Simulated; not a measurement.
**GdB6 (CaB6-type structure)**

**The experiment.** The Crystallography Open Database holds a cell as deposited of cubic GdB6 (space group Pm-3m), temperature not stated (1952): a = 4.112 Å, 9.93 Å³/atom.

The computed numbers are results of PBE, scalar-relativistic (collinear spin) in a plane-wave PAW code at 420 eV, Γ-centred 8×8×8 mesh, 0.05 eV Gaussian smearing; PAW files: the program's generated set soft_2.

Space group Pm-3m (No. 221). a = 4.113 Å, b = 4.113 Å, c = 4.113 Å, α = 90.00°, β = 90.00°, γ = 90.00°
```json
{"atom": "Gd", "site": "1a", "symmetry": "m-3m", "x": "0.0000", "y": "0.0000", "z": "0.0000"}
{"atom": "B", "site": "6f", "symmetry": "4m.m", "x": "0.1992", "y": "0.5000", "z": "0.5000"}
```

The start was a prototype's sites filled with these elements; the Crystallography Open Database holds the compound in this structure.

Magnetic state: ferromagnetic, site spin moments Gd 6.76 μB.

The cell above was scaled in volume, and the atoms were relaxed at each volume within its symmetry. Energies are counted from the cell above.

```
V (Å³/atom)  ΔE (meV/atom)  P (GPa)  largest moment (μB)
       9.39           17.1     10.5                 6.76
       9.54            8.8      7.4                 6.76
       9.74            2.1      3.5                 6.76
       9.94            0.0      0.0                 6.76
      10.14            2.1     -3.2                 6.76
      10.34            7.9     -6.2                 6.75
      10.64           23.1    -10.1                 6.75
      10.93           45.1    -13.4                 6.74
```

What do the points give for the equilibrium volume, the bulk modulus and its pressure derivative (third-order Birch–Murnaghan)?

V0 = 9.94 Å³/atom, B0 = 168 GPa, B0′ = 3.7.

B0·V0 = 168.0 GPa × 9.94 Å³ = 10.42 eV/atom sets the scale: near the minimum ΔE ≈ ½ B0 V0 x², with x = V/V0 − 1, and a pressure of 1.7 GPa squeezes the volume by about 1 %. At the ends of the curve: x = −5.5 % predicts 15.7 meV/atom and the run gives 17.1; x = +10.0 % predicts 52.4 meV/atom and the run gives 45.1. Compression costs more and expansion less than the parabola says, since the crystal stiffens as it shrinks; B0′ measures that.

**Against experiment.** PBE gives 4.113 Å and 9.94 Å³/atom, +0.1 % in volume (+0.0 % in length) from the database's cell. Agreement this close is partly luck: the calculation is for a static lattice, the crystal has zero-point motion and thermal expansion, roughly 0.7 to 1.9 % in volume at 300 K (room temperature assumed) by Grüneisen's rule, γ·3k_BT/(B0·V0) with γ of 1 to 2.5.

Without a U the 4f levels of Gd lie too near the Fermi level, so their share of the states there, and what hangs on it, is overstated. Spin–orbit coupling, which matters for such heavy elements, is left out. The run wasn't fully tested for a lower electronic state. Site moments are of spin, integrated over atomic spheres. Only parallel moments were tried, so the real magnetic order may be another. The run is a metal.

Timing: 8 of the runs behind this (inputs of 7 atoms) took 3.4 to 12 s of wall time each (median 4.5 s), on 4 threads of Intel Xeon 6975P-C (Granite Rapids). Launch command: `dft run input.yaml --threads 4 --pin off --max-ram 8192MiB --backend cpu --events-out ev --progress --plain --runs-dir out`. The hosts were shared, and the program was a development build.
